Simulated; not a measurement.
**TlBiTe2: the cell at several levels of theory**

Cell and atoms of TlBiTe2 as one 4-atom ordering (R-3m) on the rocksalt lattice are relaxed in turn with PBE, r2SCAN and PBEsol. This is a trial cell built on a prototype, not taken from a measured structure, and it needn't be the compound's ground state.

Program: an electronic-structure code. PAW datasets, plane waves, zero pressure. The cell comes from a prototype generator: it can be a known phase or a hypothetical one. Spin polarisation is off.

**What was measured.**

From a printed reference work, data compilation, for a bulk crystal of TlBiTe2: lattice constant a 4.526 Å; lattice constant c 23.116 Å.

The runs below are set against these values where they give the same quantity.

## Step 1: The structure to begin with

This is the cell as the run starts from it, not yet at rest; its lengths are not the crystal's.

It is trigonal, R-3m (No. 166); a = 4.267 Å, c = 20.904 Å in the conventional setting, 27.47 Å³ an atom. Near Tl stand 6 Te at 3.02 Å; near Bi stand 6 Te at 3.02 Å; near Te stand 3 Tl at 3.02 Å and 3 Bi at 3.02 Å.

As a file:

```
CELL_PARAMETERS angstrom
2.13347 1.23176 6.96789
-2.13347 1.23176 6.96789
0.00000 -2.46352 6.96789
ATOMIC_POSITIONS crystal
Tl 0.00000 0.00000 0.00000
Bi 0.50000 0.50000 0.50000
Te 0.25000 0.25000 0.25000
Te 0.75000 0.75000 0.75000
```

## Step 2: PBE: cell and atoms

Input file input.yaml:

```yaml
crystal:
  lattice:
    - [2.1334726807, 1.2317610265, 6.9678925972]
    - [-2.1334726807, 1.2317610265, 6.9678925972]
    - [0.0, -2.463522053, 6.9678925972]
  atoms:
    - { symbol: Tl, position: [1.0, 0.0, 0.0] }
    - { symbol: Bi, position: [0.5, 0.5, 0.5] }
    - { symbol: Te, position: [0.25, 0.25, 0.25] }
    - { symbol: Te, position: [0.75, 0.75, 0.75] }
kpoints:
  mp_grid: { grid: [6, 6, 6] }
hamiltonian:
  xc: pbe
scf:
  occupations: { method: fermi_dirac, width: 0.02 }
relax:
  f_tol: 0.005
  cell: {}
```

The run is started by

```bash
$ dft run input.yaml --threads 2 --pin off --max-ram 2211MiB --backend cpu --events-out ev --progress --plain --runs-dir out
```

Output:

```text
Warning: RAYON_NUM_THREADS=2 ignored (pool sized by the plan → 2); use --threads N
basis.fft_grid_basis auto: the FFT boxes are laid along the combinations [[1, 0, -1], [0, 1, -1], [0, 0, 1]] of the cell's own vectors, 4.267, 4.267 and 7.391 Å long. The dense box has 30×30×50 points. Along the cell's own vectors, as sized, it would have 50×50×50, 2.78 times as many. Of the 12 symmetry operations that the crystal satisfies within crystal.symmetry.tolerance (time reversal apart; of a slab, those that keep its plane) the dense box along the cell's own vectors carries 12, and the one as laid loses 8 of those. basis.fft_grid_basis: typed keeps the cell's own vectors: state it where this run's energies or levels are differenced outside the engine with another run's, or held beside a run that keeps those vectors.
Engine: dft, aarch64-unknown-linux-gnu
Pseudopotentials: kind: paw
Pseudopotential: Tl, paw, valence charge 13, recommended cutoff 420 eV (normal), Tl.paw
Pseudopotential: Bi, paw, valence charge 15, recommended cutoff 420 eV (normal), Bi.paw
Pseudopotential: Te, paw, valence charge 16, recommended cutoff 420 eV (normal), Te.paw
Functional definition: PBE
  parameter kappa = 0.804
  parameter beta = 0.06672455060314922
  exchange = pbe_x(kappa = kappa, mu = beta*pi^2/3)
  correlation = pbe_c(beta = beta)
Crystal: 4 atoms, lattice volume = 109.867 Å³
Basis set: ecut = 420 eV, 2135 PW (Γ), FFT grids on a1−a3, a2−a3, a3, exchange–correlation on 60×60×100 points (8 copies of the dense FFT grid, shifted against one another)
Bands: 36, of which v1, the nominal top of the filled ones, is band 30 counted from 1 (29 counted from 0)
Symmetry: 12 space group operations
Space group: R-3m (ITA 166), of the structure as read, at distance tolerance 4.8e-5 Å
k-points: 32 of 216
Non-local potential: Tl, projectors of the file, l = 0: 2, l = 1: 2, l = 2: 2, l = 3: 1
Non-local potential: Bi, projectors of the file, l = 0: 2, l = 1: 2, l = 2: 2, l = 3: 2
Non-local potential: Te, projectors of the file, l = 0: 2, l = 1: 2, l = 2: 2, l = 3: 2
PAW form: soft (Blöchl's): semilocal exchange-correlation on the pseudo side does not see the compensation charge
PAW one-centre angular grid: Tl, 590 points (default); XC on 64 Gauss nodes
PAW one-centre angular grid: Bi, 590 points (default); XC on 64 Gauss nodes
PAW one-centre angular grid: Te, 590 points (default); XC on 64 Gauss nodes
Initial density: superposition of atomic densities (neutral atoms: chi_scale 0, normalization atom), corrected by the library's trained network
Initial wavefunctions: pseudopotential atomic-orbital guess
Functional: x = pbe(κ = 0.804, μ = 0.2195149727645171), c = pbe(β = 0.06672455060314922)
SCF iter   1: F=—  HF=-37800.536106 eV  |F-HF|=—  |Δ(HF+E_count)|=         —  Δρ=1.38e-3  dr2=3.01e-3  ethr=1.77e-3  ⟨swp⟩=8.8  Hψ=5461  notcnv=0
preconditioner: auto → Resta (q_TF=auto, 2.467 Å⁻¹)  ε∞=4.1  [insulator: Δε(μ)=0.122 eV  Ē_g=10.975 eV  σ=0.020 eV  W_gap=0.91  n_scr=28 (ndim 8)  ℏωp=19.4 eV  f_vac=0.002  D(μ)=0.13/eV (n_scr^D=0)  ε∞_Penn≈4.1]
SCF iter   2: F=—  HF=-37800.533527 eV  |F-HF|=—  |Δ(HF+E_count)|=   2.58e-3  Δρ=7.45e-4  dr2=5.76e-4  ethr=5.01e-6  ⟨swp⟩=2.2  Hψ=2522  notcnv=0  defer=44
SCF iter   3: F=—  HF=-37800.533516 eV  |F-HF|=—  |Δ(HF+E_count)|=   1.11e-5  Δρ=3.21e-4  dr2=1.03e-4  ethr=9.60e-7  ⟨swp⟩=2.1  Hψ=1848  notcnv=0  defer=44
SCF iter   4: F=—  HF=-37800.533543 eV  |F-HF|=—  |Δ(HF+E_count)|=   2.69e-5  Δρ=7.78e-5  dr2=7.46e-6  ethr=1.72e-7  ⟨swp⟩=2.0  Hψ=1549  notcnv=0  defer=44
SCF iter   5: F=—  HF=-37800.533546 eV  |F-HF|=—  |Δ(HF+E_count)|=   3.32e-6  Δρ=2.40e-5  dr2=1.13e-6  ethr=1.24e-8  ⟨swp⟩=2.4  Hψ=1782  notcnv=0  defer=44
SCF iter   6: F=-37800.533546 eV  HF=-37800.533547 eV  |F-HF|=1.27e-8  |Δ(HF+E_count)|=   3.10e-7  Δρ=6.43e-6  dr2=8.58e-8  ethr=1.67e-10  ⟨swp⟩=4.0  Hψ=5392  notcnv=0
SCF 1 converged in 6 iterations: F = -37800.533546 eV  dr2 = 8.58e-8
relax step   1: F+E_penalty+E_count = -37800.53354650 eV  Δ(F+E_penalty+E_count) = +0.000e0 eV  max|allowed force component| = 1.889e-1 eV/Å  Δτ_max = 0.0000 Å  P = +15.771 GPa  Ω = 109.867 Å³  (6 SCF iters, dr2 threshold 1.00e-7 eV, accepted)
Crystal: 4 atoms, lattice volume = 126.708 Å³
Basis set: ecut = 420 eV, 2467 PW (Γ), FFT grids on a1−a3, a2−a3, a3, exchange–correlation on 60×60×100 points (8 copies of the dense FFT grid, shifted against one another)
Initial density: handed on by an earlier stage of this run
Initial wavefunctions: those handed on with the density
iter 1 solved again at ethr=7.39e-5 eV; its pass at ethr=3.10e-3 eV (dr2=4.44e-2 eV) is discarded
SCF iter   1: F=—  HF=-37801.559335 eV  |F-HF|=—  |Δ(HF+E_count)|=         —  Δρ=3.30e-3  dr2=4.55e-2  ethr=7.39e-5  ⟨swp⟩=1.7  Hψ=7020  notcnv=0
preconditioner: auto → Resta (q_TF=auto, 2.409 Å⁻¹)  ε∞=4.0  [insulator: Δε(μ)=0.056 eV  Ē_g=10.352 eV  σ=0.020 eV  W_gap=0.60  n_scr=28 (ndim 8)  ℏωp=18.1 eV  f_vac=0.019  D(μ)=0.17/eV (n_scr^D=0)  ε∞_Penn≈4.0]
SCF iter   2: F=—  HF=-37801.552378 eV  |F-HF|=—  |Δ(HF+E_count)|=   6.96e-3  Δρ=1.96e-3  dr2=9.71e-3  ethr=7.39e-5  ⟨swp⟩=2.8  Hψ=1499  notcnv=0
SCF iter   3: F=—  HF=-37801.551779 eV  |F-HF|=—  |Δ(HF+E_count)|=   5.99e-4  Δρ=5.55e-4  dr2=7.10e-4  ethr=1.62e-5  ⟨swp⟩=2.0  Hψ=1557  notcnv=0
SCF iter   4: F=—  HF=-37801.551987 eV  |F-HF|=—  |Δ(HF+E_count)|=   2.08e-4  Δρ=1.79e-4  dr2=8.71e-5  ethr=1.18e-6  ⟨swp⟩=2.0  Hψ=1393  notcnv=0
SCF iter   5: F=—  HF=-37801.552042 eV  |F-HF|=—  |Δ(HF+E_count)|=   5.52e-5  Δρ=5.14e-5  dr2=4.95e-6  ethr=1.45e-7  ⟨swp⟩=2.0  Hψ=1758  notcnv=0
SCF iter   6: F=-37801.552046 eV  HF=-37801.552046 eV  |F-HF|=5.78e-7  |Δ(HF+E_count)|=   3.79e-6  Δρ=1.63e-5  dr2=3.58e-7  ethr=6.67e-10  ⟨swp⟩=4.0  Hψ=5523  notcnv=0
SCF 2 converged in 6 iterations: F = -37801.552046 eV  dr2 = 3.58e-7
relax step   2: F+E_penalty+E_count = -37801.55204631 eV  Δ(F+E_penalty+E_count) = -1.018e0 eV  max|allowed force component| = 4.872e-1 eV/Å  Δτ_max = 0.0193 Å  P = +4.703 GPa  Ω = 126.708 Å³  energy of the carried Pulay correction = -4.174e-3 eV  (6 SCF iters, dr2 threshold 4.00e-7 eV, accepted)
Crystal: 4 atoms, lattice volume = 136.933 Å³
Basis set: ecut = 420 eV, 2713 PW (Γ), FFT grids on a1−a3, a2−a3, a3, exchange–correlation on 60×60×100 points (8 copies of the dense FFT grid, shifted against one another)
iter 1 solved again at ethr=4.64e-5 eV; its pass at ethr=3.10e-3 eV (dr2=2.78e-2 eV) is discarded
SCF iter   1: F=—  HF=-37801.812020 eV  |F-HF|=—  |Δ(HF+E_count)|=         —  Δρ=2.87e-3  dr2=2.83e-2  ethr=4.64e-5  ⟨swp⟩=2.2  Hψ=6796  notcnv=0
preconditioner: auto → Resta (q_TF=auto, 2.378 Å⁻¹)  ε∞=4.0  [insulator: Δε(μ)=0.238 eV  Ē_g=10.096 eV  σ=0.020 eV  W_gap=0.99  n_scr=28 (ndim 8)  ℏωp=17.4 eV  f_vac=0.028  D(μ)=0.01/eV (n_scr^D=0)  ε∞_Penn≈4.0]
SCF iter   2: F=—  HF=-37801.806593 eV  |F-HF|=—  |Δ(HF+E_count)|=   5.43e-3  Δρ=1.54e-3  dr2=6.07e-3  ethr=4.64e-5  ⟨swp⟩=2.5  Hψ=1433  notcnv=0
SCF iter   3: F=—  HF=-37801.805549 eV  |F-HF|=—  |Δ(HF+E_count)|=   1.04e-3  Δρ=3.12e-4  dr2=1.66e-4  ethr=1.01e-5  ⟨swp⟩=2.0  Hψ=1553  notcnv=0
SCF iter   4: F=—  HF=-37801.805654 eV  |F-HF|=—  |Δ(HF+E_count)|=   1.04e-4  Δρ=9.26e-5  dr2=2.26e-5  ethr=2.77e-7  ⟨swp⟩=2.2  Hψ=1634  notcnv=0
SCF iter   5: F=—  HF=-37801.805667 eV  |F-HF|=—  |Δ(HF+E_count)|=   1.33e-5  Δρ=2.82e-5  dr2=2.23e-6  ethr=3.77e-8  ⟨swp⟩=2.0  Hψ=1740  notcnv=0
SCF iter   6: F=-37801.805668 eV  HF=-37801.805668 eV  |F-HF|=1.45e-7  |Δ(HF+E_count)|=   1.35e-6  Δρ=1.03e-5  dr2=2.12e-7  ethr=6.67e-10  ⟨swp⟩=5.0  Hψ=4659  notcnv=0
SCF 3 converged in 6 iterations: F = -37801.805668 eV  dr2 = 2.12e-7
relax step   3: F+E_penalty+E_count = -37801.80566841 eV  Δ(F+E_penalty+E_count) = -2.536e-1 eV  max|allowed force component| = 1.769e-1 eV/Å  Δτ_max = 0.0935 Å  P = +1.467 GPa  Ω = 136.933 Å³  energy of the carried Pulay correction = -6.433e-3 eV  (6 SCF iters, dr2 threshold 4.00e-7 eV, accepted)
[... 11 lines left out ...]
relax step   4: F+E_penalty+E_count = -37801.85560395 eV  Δ(F+E_penalty+E_count) = -4.994e-2 eV  max|allowed force component| = 6.194e-2 eV/Å  Δτ_max = 0.0530 Å  P = +0.192 GPa  Ω = 142.731 Å³  energy of the carried Pulay correction = -7.633e-3 eV  (6 SCF iters, dr2 threshold 4.00e-7 eV, accepted)
[... 10 lines left out ...]
relax step   5: F+E_penalty+E_count = -37801.85848781 eV  Δ(F+E_penalty+E_count) = -2.884e-3 eV  max|allowed force component| = 4.896e-3 eV/Å  Δτ_max = 0.0192 Å  P = -0.020 GPa  Ω = 144.123 Å³  energy of the carried Pulay correction = -7.914e-3 eV  (5 SCF iters, dr2 threshold 3.37e-7 eV, accepted)
[... 13 lines left out ...]
relax step   6: F+E_penalty+E_count = -37801.87102300 eV  Δ(F+E_penalty+E_count) = -1.254e-2 eV  max|allowed force component| = 5.117e-3 eV/Å  Δτ_max = 0.0000 Å  P = +0.144 GPa  Ω = 144.123 Å³  stress off target by 3.16e-1 GPa  SCF on the basis re-selected at this cell (its energy is not comparable with the rows above)  (8 SCF iters)
[... 10 lines left out ...]
relax step   7: F+E_penalty+E_count = -37801.87230960 eV  Δ(F+E_penalty+E_count) = -1.287e-3 eV  max|allowed force component| = 5.164e-3 eV/Å  Δτ_max = 0.0060 Å  P = +0.016 GPa  Ω = 144.899 Å³  energy of the carried Pulay correction = -1.333e-4 eV  (5 SCF iters, dr2 threshold 2.50e-7 eV, accepted)
[... 10 lines left out ...]
relax step   8: F+E_penalty+E_count = -37801.87237687 eV  Δ(F+E_penalty+E_count) = -6.727e-5 eV  max|allowed force component| = 4.107e-3 eV/Å  Δτ_max = 0.0030 Å  P = +0.015 GPa  Ω = 145.034 Å³  energy of the carried Pulay correction = -1.565e-4 eV  (5 SCF iters, dr2 threshold 9.17e-9 eV, accepted)
iter 1 solved again at ethr=1.99e-7 eV; its pass at ethr=3.10e-3 eV (dr2=1.19e-4 eV) is discarded
SCF iter   1: F=—  HF=-37801.872428 eV  |F-HF|=—  |Δ(HF+E_count)|=         —  Δρ=5.46e-5  dr2=1.27e-7  ethr=1.99e-7  ⟨swp⟩=4.1  Hψ=8613  notcnv=0
preconditioner: auto → Resta (q_TF=auto, 2.355 Å⁻¹)  ε∞=3.9  [insulator: Δε(μ)=0.457 eV  Ē_g=9.974 eV  σ=0.020 eV  W_gap=1.00  n_scr=28 (ndim 8)  ℏωp=16.9 eV  f_vac=0.035  D(μ)=0.00/eV (n_scr^D=0)  ε∞_Penn≈3.9]
SCF iter   2: F=—  HF=-37801.872511 eV  |F-HF|=—  |Δ(HF+E_count)|=   8.21e-5  Δρ=2.76e-5  dr2=3.08e-8  ethr=2.11e-10  ⟨swp⟩=3.1  Hψ=2829  notcnv=0
SCF iter   3: F=—  HF=-37801.872537 eV  |F-HF|=—  |Δ(HF+E_count)|=   2.65e-5  Δρ=3.60e-6  dr2=1.14e-9  ethr=5.14e-11  ⟨swp⟩=2.0  Hψ=1461  notcnv=0
SCF iter   4: F=—  HF=-37801.872537 eV  |F-HF|=—  |Δ(HF+E_count)|=   4.39e-7  Δρ=2.50e-7  dr2=9.67e-11  ethr=1.90e-12  ⟨swp⟩=2.1  Hψ=2025  notcnv=0
SCF iter   5: F=-37801.872537 eV  HF=-37801.872537 eV  |F-HF|=1.09e-10  |Δ(HF+E_count)|=  6.98e-10  Δρ=9.98e-8  dr2=2.35e-11  ethr=1.00e-12  ⟨swp⟩=5.0  Hψ=4667  notcnv=0
SCF 9 converged in 5 iterations: F = -37801.872537 eV  dr2 = 2.35e-11
relax step   9: F+E_penalty+E_count = -37801.87253744 eV  Δ(F+E_penalty+E_count) = -1.606e-4 eV  max|allowed force component| = 4.101e-3 eV/Å  Δτ_max = 0.0000 Å  P = +0.015 GPa  Ω = 145.034 Å³  stress off target by 2.10e-2 GPa  SCF on the basis re-selected at this cell (its energy is not comparable with the rows above)  (5 SCF iters)
basis re-selected at this cell: Δ(F+E_penalty+E_count) = -1.606e-4 eV, ΔP = -0.000 GPa vs the last step (what re-selecting the basis moved, of the pressure what is left beyond the Pulay correction that the steps carried, after the strain that the cell walked since its last selection, with what the two solves' SCF thresholds leave and, on support functions, any second-order correction that the steps lacked; it is no measure of the basis error at this ecutwfc). This SCF's stress stands 2.10e-2 GPa from its target on what of the cell is left free (relax.cell.stress_tol is 5.00e-2 GPa) and its largest allowed force component is 4.10e-3 eV/Å (relax.f_tol is 5.00e-3 eV/Å): within both
SCF converged after 5 iterations
Free energy (F): -37801.872537 eV
Harris-Foulkes:  -37801.872537 eV  (|F-HF|=1.09e-10)
Internal energy: -37801.872537 eV  (E = F + TS)
E sigma→0 (E₀):  -37801.872537 eV
Entropy (-TS):   -0.000000 eV (-0.000 meV/atom)
Fermi energy:    7.953693 eV
--- Per-component energies (eV) ---
  E_band       = -694.660670
  E_kinetic    = 992.836697
  E_local      = -5394.000778  (includes V_loc(G=0)·N_el)
  E_nonlocal   = 258.593558
  E_hartree    = 2629.381592
  E_xc         = -630.598692
  E_vxc        = -494.124797  (∫ρ·V_xc dr)
  E_paw        = -30150.371401  (= ΣΔE_a)
  E_vpaw       = -1316.727786  (= ΣTr[D̂ρ^β])
  E_aug_tail   = -0.000767  (compensation charges beyond the density's cutoff)
  E_ewald      = -5507.712746
  E_smearing   = -0.000000  (= −TS)
  E_closure    = 0.000000  (closes the sum)
  Σ components = -37801.872537   (vs F -37801.872537, Δ=0.00e0)
--- Forces (eV/Å), atoms counted from 1 ---
  atom   1  Tl     0.00000000    -0.00000000     0.00000000
  atom   2  Bi     0.00000000     0.00000000     0.00000000
  atom   3  Te    -0.00000000    -0.00000000     0.00410067
  atom   4  Te     0.00000000     0.00000000    -0.00410067
  max |Σ_I F_I| component: 5.78e-19 eV/Å
--- Stress (GPa, compression-positive) ---
        0.011953       0.000000      -0.000000
        0.000000       0.011953       0.000000
       -0.000000       0.000000       0.021049
  P = ⅓ Tr σ = 0.0150 GPa (0.150 kbar)
--- Relaxed structure (7 steps of the walk, 7 accepted, 2 SCFs on fresh bases) ---
  F+E_penalty+E_count = -37801.87253744 eV   max|allowed force component| = 4.101e-3 eV/Å   (the final SCF, on the basis selected at the relaxed cell)
  cell:  # Å, volume = 145.0341 Å³
    - [2.2930046761461305, 1.3238668670260387, 7.9628705241144235]
    - [-2.2930046761461305, 1.3238668670260387, 7.9628705241144235]
    - [1.0215985239055586e-33, -2.6477337340520775, 7.9628705241144235]
  atoms:
    - { symbol: Tl, position: [1.0, 0.0, -5.551115123125783e-17] }
    - { symbol: Bi, position: [0.5, 0.5, 0.49999999999999994] }
    - { symbol: Te, position: [0.24072031867683044, 0.24072031867683044, 0.24072031867683044] }
    - { symbol: Te, position: [0.7592796813231695, 0.7592796813231695, 0.7592796813231695] }
```

Wall time 30 s (2 threads of Arm Neoverse V2, shared host); peak memory 0.51 GiB.

The path of the relaxation:

```csv
step,energy change (meV/atom),largest force (eV/Å),pressure (GPa),volume (Å³/atom)
1,0.0,0.1889,15.77,27.467
2,-254.6,0.4872,4.70,31.677
3,-318.0,0.1769,1.47,34.233
4,-330.5,0.0619,0.19,35.683
5,-331.2,0.0049,-0.02,36.031
6,-334.4,0.0051,0.14,36.031
7,-334.7,0.0052,0.02,36.225
8,-334.7,0.0041,0.02,36.259
9,-334.7,0.0041,0.01,36.259
```

Step 6 solves the same cell on a plane-wave basis chosen anew, so the energy can jump there without a move.

The table lists every geometry solved, with passes on a fresh basis, whose energies don't compare exactly with the rows above.

|  | before | after | change |
| --- | --- | --- | --- |
| a (Å) | 4.267 | 4.586 | +7.48 % |
| c (Å) | 20.904 | 23.889 | +14.28 % |
| volume (Å³/atom) | 27.467 | 36.259 | +32.01 % |
| shortest distance (Å) | 3.017 | 3.184 | +5.54 % |
| space group | R-3m | R-3m | same |

(Part 1 of 3 ends here.)
